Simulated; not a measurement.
**73Ge NMR of the central transition in Na₂In₂GeSe₆**

Cell: a measured structure from the Crystallography Open Database (COD), ions relaxed with PBE at fixed cell.

Space group Cc (No. 9); a = 12.7070, b = 8.1157, c = 12.7600 Å, β = 108.70°.

| site | Wyckoff | site symmetry | x | y | z |
| --- | --- | --- | --- | --- | --- |
| Na1 | 4a | 1 | 0.2593 | 0.0770 | 0.4952 |
| Na3 | 4a | 1 | 0.5436 | 0.1924 | 0.3238 |
| In5 | 4a | 1 | 0.9125 | 0.0656 | 0.4869 |
| In7 | 4a | 1 | 0.7256 | 0.0799 | 0.6820 |
| Ge | 4a | 1 | 0.4713 | 0.2718 | 0.7402 |
| Se11 | 4a | 1 | 0.0545 | 0.0036 | 0.6859 |
| Se13 | 4a | 1 | 0.5508 | 0.7645 | 0.4335 |
| Se15 | 4a | 1 | 0.3492 | 0.2977 | 0.3697 |
| Se17 | 4a | 1 | 0.7432 | 0.2260 | 0.5083 |
| Se19 | 4a | 1 | 0.5099 | 0.0382 | 0.6449 |
| Se21 | 4a | 1 | 0.2751 | 0.2634 | 0.6978 |

One atom of each set is listed; the run and its k-mesh use a cell of 22 atoms with edges of 7.54, 7.54, 12.76 Å.

Method: Kohn–Sham DFT, r2SCAN, plane waves and PAW, scalar-relativistic, 500 eV cutoff, Γ-centred 4×4×3 k-points, Fermi–Dirac smearing 0.02 eV.

73Ge has I = 9/2 and Q = -196.0 mb (Pyykkö 2018); at 9.4 T its Larmor frequency is ν₀ = 14.0 MHz. Only the quadrupole interaction is simulated: positions count from each site's isotropic chemical shift, and J coupling is left out, as are shift anisotropy and dipolar coupling, which fast spinning averages.

**Question.** Simulate the second-order pattern (fast magic-angle spinning, Gaussian broadening 0.4 kHz) of site Ge (4 Se at 2.37–2.39 Å).

**Answer.** The calculation gives C_Q = -5.56 MHz and η = 0.76, so ν_Q = 0.232 MHz and the centre of gravity lies at -261 ppm (-3.66 kHz).

offset (kHz), height and a bar:
```
   -8.861          0 
   -8.561          2 
   -8.260          7 ##
   -7.960          9 ###
   -7.660         12 ####
   -7.359         19 ######
   -7.059         22 #######
   -6.759         23 #######
   -6.458         24 #######
   -6.158         26 ########
   -5.858         28 ########
   -5.557         30 #########
   -5.257         33 ##########
   -4.957         39 ############
   -4.656         68 #####################
   -4.356        100 ##############################
   -4.056         89 ###########################
   -3.755         84 #########################
   -3.455         91 ###########################
   -3.155         79 ########################
   -2.854         63 ###################
   -2.554         54 ################
   -2.254         49 ###############
   -1.953         45 #############
   -1.653         41 ############
   -1.353         39 ############
   -1.052         36 ###########
   -0.752         34 ##########
   -0.452         32 ##########
   -0.151         21 ######
    0.149          4 #
    0.449          0
```

The largest force is 0.3 eV/Å, so the atoms aren't at the calculated equilibrium and relaxing them would move these values.

The run behind this (22 atoms in its input) took 61 s of wall time on 4 threads of AMD EPYC 9R45 (Zen 5). Command: `dft run input.yaml --threads 4 --pin off --max-ram 8192MiB --backend cpu --events-out ev --progress --plain --runs-dir out`. The host was shared, and the program was a development build.
